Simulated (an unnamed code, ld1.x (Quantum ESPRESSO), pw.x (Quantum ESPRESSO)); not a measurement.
# pw.x on sc Os: one setting changed

Potential: PAW, ld1.x (Quantum ESPRESSO) 7.5, LDA (PW92); core [Kr] 4d10 4f14, reference 5s2 5p6 5d6 6s1.5 6p0.5; waves: 5s (bound): rcut 1.30, rcutus 1.45 bohr; 6s (bound): rcut 1.30, rcutus 1.45 bohr; 5p (bound): rcut 1.80, rcutus 2.25 bohr; 6p (bound): rcut 1.80, rcutus 2.25 bohr; 5d (bound): rcut 2.30, rcutus 2.45 bohr; 5d channel at 0.35 Ry: rcut 2.30, rcutus 2.45 bohr; local part: all-electron potential smoothed inside 2.20 bohr (lloc = -1); core correction: Bessel-smoothed model core inside 1.10 bohr; augmentation: PSQ, inside the norm-conserving radii.

The reference run (k-mesh 13³, cutoffs 60/480 Ry, Fermi–Dirac 0.01 Ry, mixing_beta 0.4, conv_thr 1e-9, no spin) gives 0.06 GPa at 15.917 Å³/atom, where all-electron LAPW gives 0.83 GPa. This run, with its own iteration cap, changes degauss to 0, a wrong or extreme entry chosen on purpose.

```
&control
  calculation='scf', prefix='x', pseudo_dir='./', outdir='./tmp', tstress=.true., disk_io='none'
/
&system
  ibrav=0, nat=1, ntyp=1, ecutwfc=60, ecutrho=480, nbnd=16,
  occupations='smearing', smearing='fd', degauss=0
/
&electrons
  conv_thr=1e-09, mixing_beta=0.4, electron_maxstep=70
/
ATOMIC_SPECIES
Os 1.0 Os.UPF
CELL_PARAMETERS angstrom
  2.51547732 0.00000000 0.00000000
  0.00000000 2.51547732 0.00000000
  0.00000000 0.00000000 2.51547732
ATOMIC_POSITIONS crystal
Os 0.0000 0.0000 0.0000
K_POINTS automatic
13 13 13 0 0 0
```

```bash
pw.x < Os.scf.in > Os.scf.out
```

Task: How does the run end?

Result: It stops with "set_occupations: smearing requires a value for gaussian broadening (degauss)".

```
Error in routine  set_occupations (1):
      smearing requires a value for gaussian broadening (degauss)
```

The run took about 0.6 s on one core of a shared host (Intel(R) Xeon(R) 6975P-C, 192 threads, 378 GiB, load 74).
